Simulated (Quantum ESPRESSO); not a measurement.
# LiF (Griceite): from the cell to the phonon bands

Wanted: phonon bands, density of states and zone-centre response of LiF (Griceite).

Program: Quantum ESPRESSO 7.5. Level of theory: DFT LDA, scalar-relativistic, plane waves, PseudoDojo norm-conserving pseudopotentials. Results are calculated unless marked as measured.

## 1. Starting point

It takes space group Fm-3m (No. 225, cubic). The conventional cell has a = 4.028 Å, b = 4.028 Å, c = 4.028 Å, α = 90.00°, β = 90.00°, γ = 90.00°. Li has 6 F at 2.01 Å nearest. Nearest to F lie 6 Li at 2.01 Å. Farther neighbours and most contacts between anions are not listed.

## 2. A probe with smearing

A cheap run with smearing and empty bands tells whether the crystal has a gap, which decides between fixed occupations and smearing later on.

probe.in reads:

```
&CONTROL
  calculation = 'scf'
  prefix      = 'x'
  outdir      = './tmp'
  pseudo_dir  = './pseudo'
  tprnfor     = .true.
  tstress     = .true.
  verbosity   = 'high'
/
&SYSTEM
  ibrav       = 0
  nat         = 2
  ntyp        = 2
  ecutwfc     = 92.0
  occupations = 'smearing'
  smearing    = 'gaussian'
  degauss     = 0.01
/
&ELECTRONS
  conv_thr         = 1.0d-07
  mixing_beta      = 0.7
  electron_maxstep = 100
/
ATOMIC_SPECIES
 Li      6.9400  Li.upf
 F      18.9984  F.upf
CELL_PARAMETERS angstrom
    -2.014000000    0.000000000    2.014000000
     0.000000000    2.014000000    2.014000000
    -2.014000000    2.014000000    0.000000000
ATOMIC_POSITIONS crystal
 Li     0.000000000   0.000000000   0.000000000
 F      0.500000000   0.500000000   0.500000000
K_POINTS automatic
 8 8 8 0 0 0
```

The run is started by

```console
> OMP_NUM_THREADS=1 mpirun -n 4 pw.x -nk 4 -in probe.in > probe.out
```

The log of the run:

```text
[banners, grids, parts of the stress and lines that vanish by symmetry left out]
Program PWSCF v.7.5
     Message from routine setup:
     using ibrav=0 with symmetry is DISCOURAGED, use correct ibrav instead
[...]
kinetic-energy cutoff     =      92.0000  Ry
     charge density cutoff     =     368.0000  Ry
     scf convergence threshold =      1.0E-07
[...]
Exchange-correlation= SLA  PW   NOGX NOGC
                           (   1   4   0   0   0   0   0)
[...]
48 Sym. Ops., with inversion, found
[...]
(     0          1          0      )
                  (     0          0          1      )
[...]
(  0.0000000  1.0000000  0.0000000 )
                  ( -0.0000000 -0.0000000  1.0000000 )
[...]
(     1          0         -1      )
                  (     0          0         -1      )
[...]
( -0.0000000 -1.0000000 -0.0000000 )
[...]
(     0          1         -1      )
                  (     0          1          0      )
[...]
( -1.0000000  0.0000000  0.0000000 )
                  (  0.0000000  1.0000000 -0.0000000 )
[...]
number of k points=    29  Gaussian smearing, width (Ry)=  0.0100
[...]
End of self-consistent calculation
[...]
the Fermi energy is     4.7654 ev
!    total energy              =     -63.66079766 Ry
[...]
convergence has been achieved in   7 iterations
[...]
atom    1 type  1   force =     0.00000000    0.00000000   -0.00000000
     atom    2 type  2   force =     0.00000000    0.00000000    0.00000000
[...]
Total force =     0.000000     Total SCF correction =     0.000000
[...]
total   stress  (Ry/bohr**3)                   (kbar)     P=      -66.99
[...]
XML data file, charge density, pseudopotentials, collected wavefunctions

   JOB DONE.
```

It took 2 s on 4 MPI ranks of Arm Neoverse V2, shared host.

This step gave:

```
volume per atom   : 8.169 Å³
pressure          : -6.699 GPa
gap on the k-mesh : 8.864 eV
```

A gap of 8.9 eV opens on this mesh, so the crystal is taken as an insulator; the start stands at -6.7 GPa.

## 3. Relaxation

The relaxation runs at a cutoff a fifth above that of the response, since stress converges more slowly with the basis than frequencies do. Forces and stress are brought to rest with tight thresholds.

relax.in reads:

```
&CONTROL
  calculation   = 'vc-relax'
  prefix        = 'x'
  outdir        = './tmp'
  pseudo_dir    = './pseudo'
  tprnfor       = .true.
  tstress       = .true.
  forc_conv_thr = 2.0d-05
  etot_conv_thr = 1.0d-07
  nstep         = 40
/
&SYSTEM
  ibrav       = 0
  nat         = 2
  ntyp        = 2
  ecutwfc     = 110
  occupations = 'fixed'
  nbnd        = 7
/
&ELECTRONS
  conv_thr         = 1.0d-11
  mixing_beta      = 0.7
  electron_maxstep = 100
/
&IONS
/
&CELL
  press_conv_thr = 0.2
/
ATOMIC_SPECIES
 Li      6.9400  Li.upf
 F      18.9984  F.upf
CELL_PARAMETERS angstrom
    -2.014000000    0.000000000    2.014000000
     0.000000000    2.014000000    2.014000000
    -2.014000000    2.014000000    0.000000000
ATOMIC_POSITIONS crystal
 Li     0.000000000   0.000000000   0.000000000
 F      0.500000000   0.500000000   0.500000000
K_POINTS automatic
 10 10 10 0 0 0
```

The run is started by

```console
> OMP_NUM_THREADS=1 mpirun -n 4 pw.x -nk 4 -in relax.in > relax.out
```

The log of the run:

```text
[banners, grids, parts of the stress and lines that vanish by symmetry left out]
[banner, memory and clock lines left out]
Program PWSCF v.7.5

[...]
kinetic-energy cutoff     =     110.0000  Ry
     charge density cutoff     =     440.0000  Ry
     scf convergence threshold =      1.0E-11
[...]
energy convergence thresh.=      1.0E-07
     force convergence thresh. =      2.0E-05
     press convergence thresh. =      2.0E-01
     Exchange-correlation= SLA  PW   NOGX NOGC
                           (   1   4   0   0   0   0   0)
[...]
48 Sym. Ops., with inversion, found
[...]
number of k points=    47
[...]
End of self-consistent calculation
[...]
highest occupied, lowest unoccupied level (ev):     0.5007    9.3649
!    total energy              =     -63.66082036 Ry
[...]
convergence has been achieved in   8 iterations
[...]
atom    1 type  1   force =     0.00000000    0.00000000    0.00000000
     atom    2 type  2   force =     0.00000000    0.00000000    0.00000000
     Total force =     0.000000     Total SCF correction =     0.000000
[...]
total   stress  (Ry/bohr**3)                   (kbar)     P=      -66.45
[...]
number of bfgs steps    =   0
[...]
CELL_PARAMETERS (angstrom)
[...]
ATOMIC_POSITIONS (crystal)
Li               0.0000000000        0.0000000000        0.0000000000
F                0.5000000000        0.5000000000        0.5000000000
[...]
New effective cutoffs (rho, wfc):  448.88  112.50
[...]
End of self-consistent calculation
[...]
highest occupied, lowest unoccupied level (ev):     0.7772    9.9549
!    total energy              =     -63.66223191 Ry
[...]
convergence has been achieved in   6 iterations
[...]
atom    1 type  1   force =     0.00000000    0.00000000    0.00000000
     atom    2 type  2   force =     0.00000000    0.00000000   -0.00000000
     Total force =     0.000000     Total SCF correction =     0.000000
[...]
total   stress  (Ry/bohr**3)                   (kbar)     P=      -45.29
[...]
number of bfgs steps    =   1
[...]
CELL_PARAMETERS (angstrom)
[...]
ATOMIC_POSITIONS (crystal)
Li               0.0000000000        0.0000000000        0.0000000000
F                0.5000000000        0.5000000000        0.5000000000
[...]
New effective cutoffs (rho, wfc):  464.67  116.46
[...]
End of self-consistent calculation
[...]
highest occupied, lowest unoccupied level (ev):     1.2214   10.9038
!    total energy              =     -63.66320715 Ry
[...]
convergence has been achieved in   7 iterations
[...]
atom    1 type  1   force =    -0.00000000   -0.00000000    0.00000000
     atom    2 type  2   force =     0.00000000    0.00000000    0.00000000
     Total force =     0.000000     Total SCF correction =     0.000000
[...]
total   stress  (Ry/bohr**3)                   (kbar)     P=       -6.16
[...]
number of bfgs steps    =   2
[...]
CELL_PARAMETERS (angstrom)
[...]
ATOMIC_POSITIONS (crystal)
[...]
New effective cutoffs (rho, wfc):  467.13  117.07
[...]
End of self-consistent calculation
[...]
highest occupied, lowest unoccupied level (ev):     1.2918   11.0544
!    total energy              =     -63.66322226 Ry
[...]
convergence has been achieved in   8 iterations
[...]
atom    1 type  1   force =     0.00000000    0.00000000    0.00000000
     atom    2 type  2   force =     0.00000000    0.00000000    0.00000000
     Total force =     0.000000     Total SCF correction =     0.000000
[...]
total   stress  (Ry/bohr**3)                   (kbar)     P=        0.64
[...]
number of bfgs steps    =   3
[...]
CELL_PARAMETERS (angstrom)
[...]
ATOMIC_POSITIONS (crystal)
[...]
New effective cutoffs (rho, wfc):  466.90  117.01
[...]
End of self-consistent calculation
[...]
highest occupied, lowest unoccupied level (ev):     1.2852   11.0403
!    total energy              =     -63.66322242 Ry
[...]
convergence has been achieved in   5 iterations
[...]
atom    1 type  1   force =    -0.00000000   -0.00000000    0.00000000
     atom    2 type  2   force =    -0.00000000   -0.00000000    0.00000000
     Total force =     0.000000     Total SCF correction =     0.000000
[...]
total   stress  (Ry/bohr**3)                   (kbar)     P=       -0.01
[...]
number of bfgs steps    =   4
[...]
small trust_radius: resetting bfgs history
[...]
CELL_PARAMETERS (angstrom)
[...]
ATOMIC_POSITIONS (crystal)
[...]
New effective cutoffs (rho, wfc):  466.90  117.02
[...]
End of self-consistent calculation
[...]
highest occupied, lowest unoccupied level (ev):     1.2852   11.0403
!    total energy              =     -63.66322242 Ry
[...]
convergence has been achieved in   2 iterations
[...]
atom    1 type  1   force =     0.00000000    0.00000000    0.00000000
     atom    2 type  2   force =     0.00000000    0.00000000    0.00000000
     Total force =     0.000000     Total SCF correction =     0.000000
[...]
total   stress  (Ry/bohr**3)                   (kbar)     P=       -0.00
[...]
bfgs converged in   6 scf cycles and   5 bfgs steps
[...]
End of BFGS Geometry Optimization
     Final enthalpy           =     -63.6632224234 Ry
     File ./tmp/x.bfgs deleted, as requested
[...]
CELL_PARAMETERS (angstrom)
[...]
ATOMIC_POSITIONS (crystal)
Li               0.0000000000       -0.0000000000       -0.0000000000
F                0.5000000000        0.5000000000        0.5000000000
[...]
Final scf calculation at the relaxed structure.
[...]
kinetic-energy cutoff     =     110.0000  Ry
     charge density cutoff     =     440.0000  Ry
     scf convergence threshold =      1.0E-13
[...]
press convergence thresh. =      2.0E-01
     Exchange-correlation= SLA  PW   NOGX NOGC
                           (   1   4   0   0   0   0   0)
[...]
48 Sym. Ops., with inversion, found
[...]
number of k points=    47
[...]
c_bands:  1 eigenvalues not converged
[...]
End of self-consistent calculation
[...]
highest occupied, lowest unoccupied level (ev):     1.2852   11.0403
!    total energy              =     -63.66322067 Ry
[...]
convergence has been achieved in   9 iterations
[...]
atom    1 type  1   force =     0.00000000    0.00000000    0.00000000
     atom    2 type  2   force =     0.00000000    0.00000000    0.00000000
     Total force =     0.000000     Total SCF correction =     0.000000
[...]
total   stress  (Ry/bohr**3)                   (kbar)     P=        0.04
[...]
XML data file, charge density, pseudopotentials, collected wavefunctions
```

It took 12 s on 4 MPI ranks; 48 s of CPU time.

Relaxation path:

| step | energy less that of the first step (eV) | largest force (eV/Å) | pressure (GPa) | volume (Å³) |
| --- | --- | --- | --- | --- |
| 1 | 0.0000 | 0.0000 | -6.65 | 16.34 |
| 2 | -0.0192 | 0.0000 | -4.53 | 15.79 |
| 3 | -0.0325 | 0.0000 | -0.62 | 14.99 |
| 4 | -0.0327 | 0.0000 | 0.06 | 14.87 |
| 5 | -0.0327 | 0.0000 | 0.00 | 14.89 |
| 6 | -0.0327 | 0.0000 | 0.00 | 14.89 |
| 7 | -0.0327 | 0.0000 | 0.00 | 14.89 |

| conventional cell, symmetrised | before | after | change |
| --- | --- | --- | --- |
| a (Å) | 4.028 | 3.905 | -3.1 % |
| b (Å) | 4.028 | 3.905 | -3.1 % |
| c (Å) | 4.028 | 3.905 | -3.1 % |
| volume (Å³/atom) | 8.17 | 7.44 | -8.9 % |

The relaxed structure:

```
CELL_PARAMETERS angstrom
-1.95246 0.00000 1.95246
0.00000 1.95246 1.95246
-1.95246 1.95246 0.00000
ATOMIC_POSITIONS crystal
Li 0.00000 0.00000 0.00000
F 0.50000 0.50000 0.50000
```

The last row of the table of steps is pw.x's closing run on a basis chosen anew for the final cell, so its energy can jump.

Numbers from this step:

```yaml
volume_per_atom: 7.443 Å³
pressure: 0.004 GPa
gap_on_the_k_mesh: 9.755 eV
```

The volume changes by -8.9 % from the cell with which this run began.

## 4. Ground state

Perturbation theory inherits every error of the wavefunctions, so the threshold is set near the limit of the arithmetic. With a gap, occupations are fixed, which also allows the response to an electric field.

scf.in reads:

```
&CONTROL
  calculation = 'scf'
  prefix      = 'x'
  outdir      = './tmp'
  pseudo_dir  = './pseudo'
  tprnfor     = .true.
  tstress     = .true.
/
&SYSTEM
  ibrav       = 0
  nat         = 2
  ntyp        = 2
  ecutwfc     = 92.0
  occupations = 'fixed'
  nbnd        = 7
/
&ELECTRONS
  conv_thr         = 1.0d-12
  mixing_beta      = 0.7
  electron_maxstep = 100
/
ATOMIC_SPECIES
 Li      6.9400  Li.upf
 F      18.9984  F.upf
CELL_PARAMETERS angstrom
    -1.952457688    0.000000000    1.952457688
     0.000000000    1.952457688    1.952457688
    -1.952457688    1.952457688    0.000000000
ATOMIC_POSITIONS crystal
 Li     0.000000000   0.000000000   0.000000000
 F      0.500000000   0.500000000   0.500000000
K_POINTS automatic
 12 12 12 0 0 0
```

The run is started by

```console
> OMP_NUM_THREADS=1 mpirun -n 4 pw.x -nk 4 -in scf.in > scf.out
```

The log of the run:

```text
[banners, grids, parts of the stress and lines that vanish by symmetry left out]
[banner, memory and clock lines left out]
Program PWSCF v.7.5

[...]
kinetic-energy cutoff     =      92.0000  Ry
     charge density cutoff     =     368.0000  Ry
     scf convergence threshold =      1.0E-12
[...]
Exchange-correlation= SLA  PW   NOGX NOGC
                           (   1   4   0   0   0   0   0)
[...]
48 Sym. Ops., with inversion, found
[...]
number of k points=    72
[...]
End of self-consistent calculation
[...]
highest occupied, lowest unoccupied level (ev):     1.2863   11.0404
!    total energy              =     -63.66319798 Ry
[...]
convergence has been achieved in  10 iterations
[...]
atom    1 type  1   force =    -0.00000000    0.00000000   -0.00000000
     atom    2 type  2   force =     0.00000000    0.00000000    0.00000000
     Total force =     0.000000     Total SCF correction =     0.000000
[...]
total   stress  (Ry/bohr**3)                   (kbar)     P=       -0.10
[...]
XML data file, charge density, pseudopotentials, collected wavefunctions
```

Wall time 2.4 s (4 MPI ranks); 9.3 s of CPU time.

Read from the output:

```
pressure          : -0.01 GPa
gap on the k-mesh : 9.754 eV
```

The cell stands at -0.01 GPa, close enough for phonons.

(Part 1 of 4 ends here.)

[Host names and launcher messages were left out of these logs when they were recorded.]

[Logs are printed without paths, hosts, clocks, repeated set-up lines and the standing remarks that a program may print on its own settings, such as how far it seeks lower states.]

[Hosts, paths, dates, database ids (printed as entryN), source tags and the programs' standing remarks are cut or masked in the printed files.]
